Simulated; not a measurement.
# Slab of hcp Ti (10-10), 4 layers

The slab is cut from the hcp crystal, the stable phase, as relaxed on PAW files (17.42 Å³/atom), with 16 Å of vacuum and a dipole correction:

```
CELL_PARAMETERS angstrom
2.93970 0.00000 0.00000
0.00000 4.65409 0.00000
0.00000 0.00000 19.39450
ATOMIC_POSITIONS crystal
Ti 0.00000 0.75000 0.41249
Ti 0.50000 0.25000 0.45624
Ti 0.50000 0.75000 0.54376
Ti 0.00000 0.25000 0.58751
```

Computed with an electronic-structure code; functional PBE, scalar-relativistic. Settings: a Γ-centred 12×8×1 k mesh, Fermi–Dirac smearing of 0.1 eV, no spin polarisation. Methods: LAPW: all electrons, basis error target 1 meV/atom; PAW: frozen-core files, cutoff 420 eV.

The bulk energy comes from a cell in the slab's orientation on a 12×8×7 mesh. The surface energy is (E(slab) − N·E(bulk))/2A at zero smearing, the mean of both faces; thin slabs carry quantum-size effects.

Task: As cut, the LAPW slab lies 3.596 eV above 4 atoms of bulk. What surface energy is that?

Result: Over two faces of 13.68 Å² it is 131.4 meV/Å², and times 16.02 J/m² per eV/Å² that gives γ = 2.106 J/m².

Task: What do relaxation and the other method give, and what work function comes out?

Result: 

```json
{"method": "LAPW", "γ as cut (J/m²)": "2.106", "γ relaxed (J/m²)": "2.037", "Φ as cut (eV)": "3.84", "Φ relaxed (eV)": "3.95"}
{"method": "PAW", "γ as cut (J/m²)": "2.104", "γ relaxed (J/m²)": "2.035", "Φ as cut (eV)": "3.84", "Φ relaxed (eV)": "3.95"}
```

Task: How do the spacings between the planes relax?

Result: From the bottom face up: d12 -4.8 % of 0.849 Å, d23 -10.8 % of 1.697 Å, d34 -4.8 % of 0.849 Å.

Task: What changes if the images along the normal are cut off in place of the dipole correction?

Result: LAPW then gives: no gap, work function 3.95 eV; PAW: no gap, work function 3.95 eV.

Task: A field of 0.3 V/Å is applied along the normal, atoms held. What follows?

Result: LAPW finds an induced dipole of 0.1641 e·Å a cell (PAW 0.1642), that is 7.24 Å for 4πα over the area, against 3.13 Å between the outer atoms.

Task: In the relaxed 1×1 cell, replace the outer, then the middle Ti by V, which changes a whole layer. What shift does this Z+1 picture give?

Result: E(outer) − E(middle) = +0.31 eV by LAPW and +0.31 eV by PAW; a positive value puts the surface line at higher binding energy.

Timing: 14 timed runs behind this (inputs of 4 atoms) took 8 s to 1.8 min of wall time each (median 52 s), on one thread of Intel Xeon 6975P-C (Granite Rapids). Launch command: `dft run input.yaml --threads 1 --pin off --max-ram 3584MiB --backend cpu --events-out ev --progress --plain --runs-dir out`. The hosts were shared, and the program was a development build.
